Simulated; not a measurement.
Input, command and steps of a relaxation.

```yaml
crystal:
  lattice:
    - [0.0, 3.8154945852, 3.8154945852]
    - [3.8154945852, 0.0, 3.8154945852]
    - [3.8154945852, 3.8154945852, 0.0]
  atoms:
    - { symbol: Ag, position: [0.0, 0.0, 0.0] }
    - { symbol: Cl, position: [0.5, 0.5, 0.5] }
    - { symbol: Cl, position: [0.25, 0.25, 0.25] }
    - { symbol: Cl, position: [0.75, 0.75, 0.75] }
basis:
  ecutwfc: 420
kpoints:
  mp_grid: { grid: [4, 4, 4] }
hamiltonian:
  xc: pbe
scf:
  occupations: { method: gaussian, width: 0.1 }
  lower_state_search: "off"
output:
  forces: true
  stress: true
  eigenvalues: true
relax:
  adjacent_minimum: "off"
  f_tol: 0.04
  max_steps: 70
  cell: { stress_tol: 0.4 }
```

```bash
dft run input.yaml --threads 1 --pin off --max-ram 2560MiB --backend cpu --events-out ev --progress --plain --runs-dir out
```

Method: DFT PBE, scalar-relativistic, plane waves, PAW.

Of 4 frames 4 are shown, positions in Å and forces in eV/Å; the SCF threshold varies from step to step. Steps run on the plane waves of an earlier cell, with a Pulay correction in the pressure. The basis is chosen afresh for the last frame, the zero of the energies, and at times for earlier ones too; energy and pressure step there, also at an unchanged geometry.

```xyz
4
Lattice="0.0000 3.8155 3.8155 3.8155 0.0000 3.8155 3.8155 3.8155 0.0000" Properties=species:S:1:pos:R:3:forces:R:3 pbc="T T T" step=1 free_energy_over_end_meV_per_atom=136.73 pressure_GPa=-4.59
Ag    0.0000    0.0000    0.0000    0.0000    0.0000    0.0000
Cl    3.8155    3.8155    3.8155    0.0000    0.0000    0.0000
Cl    1.9077    1.9077    1.9077    0.0000    0.0000    0.0000
Cl    5.7232    5.7232    5.7232    0.0000    0.0000    0.0000
4
Lattice="0.0000 3.6674 3.6674 3.6674 0.0000 3.6674 3.6674 3.6674 0.0000" Properties=species:S:1:pos:R:3:forces:R:3 pbc="T T T" step=2 free_energy_over_end_meV_per_atom=53.15 pressure_GPa=-3.78
Ag    0.0000    0.0000    0.0000    0.0000    0.0000    0.0000
Cl    3.6674    3.6674    3.6674    0.0000    0.0000    0.0000
Cl    1.8337    1.8337    1.8337    0.0000    0.0000    0.0000
Cl    5.5010    5.5010    5.5010    0.0000    0.0000    0.0000
4
Lattice="0.0000 3.4814 3.4814 3.4814 0.0000 3.4814 3.4814 3.4814 0.0000" Properties=species:S:1:pos:R:3:forces:R:3 pbc="T T T" step=3 free_energy_over_end_meV_per_atom=-0.64 pressure_GPa=-0.34
Ag    0.0000    0.0000    0.0000    0.0000    0.0000    0.0000
Cl    3.4814    3.4814    3.4814    0.0000    0.0000    0.0000
Cl    1.7407    1.7407    1.7407    0.0000    0.0000    0.0000
Cl    5.2220    5.2220    5.2220    0.0000    0.0000    0.0000
4
Lattice="0.0000 3.4814 3.4814 3.4814 0.0000 3.4814 3.4814 3.4814 0.0000" Properties=species:S:1:pos:R:3:forces:R:3 pbc="T T T" step=4 free_energy_over_end_meV_per_atom=0.00 pressure_GPa=-0.35
Ag    0.0000    0.0000    0.0000    0.0000    0.0000    0.0000
Cl    3.4814    3.4814    3.4814    0.0000    0.0000    0.0000
Cl    1.7407    1.7407    1.7407    0.0000    0.0000    0.0000
Cl    5.2220    5.2220    5.2220    0.0000    0.0000    0.0000
```

The start puts this composition into another compound's structure type, which needn't suit it. At the end the space group is Fm-3m (tolerance 0.05 Å).

The run took 5.8 s on 1 thread of Arm Neoverse V2 (shared host), peak memory 0.35 GiB.

The k mesh is coarse.